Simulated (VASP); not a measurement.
ZrS2, 6 atoms in the cell. The cell holds a slab with vacuum, 6 atoms: a = 3.649 Å, b = 3.649 Å, c = 23.335 Å, α = 90.00°, β = 90.00°, γ = 120.00°. The cell was built by a generator and needn't be a form met in nature. The cell isn't the ideal one: upper layer slid by (1/6, 2/6) of the cell.

```yaml
Program: VASP 6.6.1
Task: single point
Functional: PBE
Dispersion: D3(BJ)
Potentials_or_basis: VASP PAW PBE potentials, release 64 (Zr_sv, S)
Cutoff: 520 eV
k_mesh: 9 × 9 × 1
Occupations: gaussian, width 0.05 eV
Spin: no spin polarisation
Dipole_correction: yes
Further_INCAR_settings: ALGO = Fast; EDIFF = 1e-07; NBANDS = 33
```

Potentials or basis: VASP PAW PBE potentials, release 64 (Zr_sv, S).

Command:

```sh
$ cat potpaw_PBE.64/Zr_sv/POTCAR potpaw_PBE.64/S/POTCAR > POTCAR
$ mpirun -np 1 vasp_std > vasp.out
```

Hardware: 1 thread of Intel(R) Xeon(R) Platinum 8488C (Sapphire Rapids), on a shared host.

Question: Estimate the wall time of this run.

Answer: It took 8.4 min on 1 thread of Intel(R) Xeon(R) Platinum 8488C (Sapphire Rapids) (shared host), peak memory 0.46 GiB. Counts: scf iterations 29, k points 25.
